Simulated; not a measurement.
## How far is this ZnCd3S4 from the hull?

Computed with DFT PBE, scalar-relativistic, plane waves, PAW. Settings: cutoff 420 eV, Γ-centred meshes spaced at most about 0.3 Å⁻¹ (2π included), Gaussian smearing. No spin polarisation.

Formation energies are uncorrected and refer to the elements' standard structures at the same level.

These are static total energies at zero pressure. The reference form of S is held partly by dispersion forces, which this level lacks.

The competitors are the elements and 9 reference phases of this chemical system (from databases or known types, among them Cd2S, CdS, CdS2, Zn3Cd, Zn3CdS4, ZnCd3S4, ZnCdS2, ZnS), relaxed at the same level; other known phases may be missing.

The candidate was reached from: Zn and Cd ordered on zinc blende sites.

```
Zn Cd S
1.0
     4.08704    0.00000    0.00000
     0.00000    4.08704    0.00000
     0.00000    0.00000   11.70780
Zn Cd S
1 3 4
Direct
  0.00000 0.00000 0.00000
  0.50000 0.50000 0.23825
  0.00000 0.00000 0.50000
  0.50000 0.50000 0.76175
  0.50000 0.00000 0.36912
  0.00000 0.50000 0.63088
  0.50000 0.00000 0.89306
  0.00000 0.50000 0.10694
```

**Question.** Where does it stand against these competitors?

**Answer.** Not stable. Its formation energy is -0.686 eV/atom. The lowest competing mixture at this composition is this:

| phase | space group | source | share of atoms | ΔE_f (eV/atom) |
| --- | --- | --- | --- | --- |
| CdS | P6_3mc (No. 186) | COD | 0.7500 | -0.660 |
| ZnS | F-43m (No. 216) | COD | 0.2500 | -0.822 |

The mixture lies at -0.701 eV/atom, and the candidate lies 15 meV/atom above it (14 meV/atom from unrounded values). The candidate matches no cell in the subsets of the Crystallography Open Database and the Materials Project at hand. That margin is within the range where metastable phases are often made. Whether it is a true minimum wasn't tested by phonons.
